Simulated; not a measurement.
LiH in the CsCl-type structure, relaxed with r2SCAN, was run in a PAW code under altered settings. All numbers are computed, without spin polarisation but where a row says otherwise.

```xyz
2
Lattice="2.5017 0.0000 0.0000 0.0000 2.5017 0.0000 0.0000 0.0000 2.5017" Properties=species:S:1:pos:R:3 pbc="T T T"
Li    0.0000    0.0000    0.0000
H     1.2508    1.2508    1.2508
```

The base run's other keys:
```yaml
kpoints:
  mp_grid: { grid: [8, 8, 8] }
hamiltonian:
  xc: pbesol
scf:
  occupations: { method: fixed }
  n_extra_bands: 4
```

It takes 6 iterations with 305 plane waves at 420 eV and 35 k points, and leaves a mean stress of -0.41 GPa. The gap over this mesh is 0.446 eV.

Outcomes, with energy and stress as changes against the base:
```tsv
setting	outcome	ΔF (meV/atom)	Δ mean stress (GPa)	gap on the mesh (eV)	iterations
scf.convergence.dr2_threshold: 1e-12	converged	0.0	0.00	0.446	7
scf.occupations: fermi_dirac 0.05	converged	0.0	0.00	0.446	6
basis.xc_grid: 3	converged	0.0	0.00	0.446	6
scf.max_iter: 2	not converged	–	–	–	2
scf.occupations: cold 0.2	converged	0.0	0.00	0.446	5
basis.ecutwfc: 600	converged	-0.9	+0.01	0.446	6
scf.mixing.preconditioner: kerker	converged	0.0	0.00	0.446	6
scf.n_extra_bands: 1	converged	0.0	0.00	0.446	6
scf.n_extra_bands: 5000	refused	–	–	–	–
hamiltonian.xc: b3pw	refused	–	–	–	–
```
A dash marks a value that wasn't obtained or can't be compared. Stress is positive in compression.

- scf.max_iter: 2. The calculation stopped without meeting its thresholds. It stopped after 2 iterations; the base needs 6. Nothing that it printed is a property of the solid. Error: did not converge after 2 iterations: onsite_residual = 2.22e-4 (threshold 1.00e-7), under the density mixer `msr1`, which `scf.mixing.algorithm: auto` chose by the deck's other keys (type `scf.mixing.algorithm: msr1` to keep it) […]
- scf.n_extra_bands: 5000. The input is refused before any iteration. Error: inconsistent input (scf.n_extra_bands, basis.ecutwfc, kpoints): n_bands = 5002 exceeds the smallest per-k basis n_pw = 292 (k-point 2, counted from 0 among those solved) — raise basis.ecutwfc or lower scf.n_extra_bands
- hamiltonian.xc: b3pw. The program doesn't start. Error: YAML parse error: line 12 column 7: hamiltonian.xc: unknown variant `b3pw`, expected one of […]

Within 1 meV an atom, 0.1 GPa and 0.005 eV of the base stay: scf.convergence.dr2_threshold: 1e-12; scf.occupations: fermi_dirac 0.05; basis.xc_grid: 3; scf.occupations: cold 0.2; basis.ecutwfc: 600; scf.mixing.preconditioner: kerker; scf.n_extra_bands: 1.

Cost: 9 of the runs behind this (inputs of 2 atoms; 1 unconverged or failed) lasted 0.17 to 0.33 s of wall time each (median 0.24 s), on 4 threads (processor not recorded). Among them: PBEsol single point, 0.33 s. Launch command: `dft run input.yaml --threads 4 --pin off --max-ram 3686MiB --backend cpu --events-out ev --progress --plain --runs-dir out`. The program was a development build.
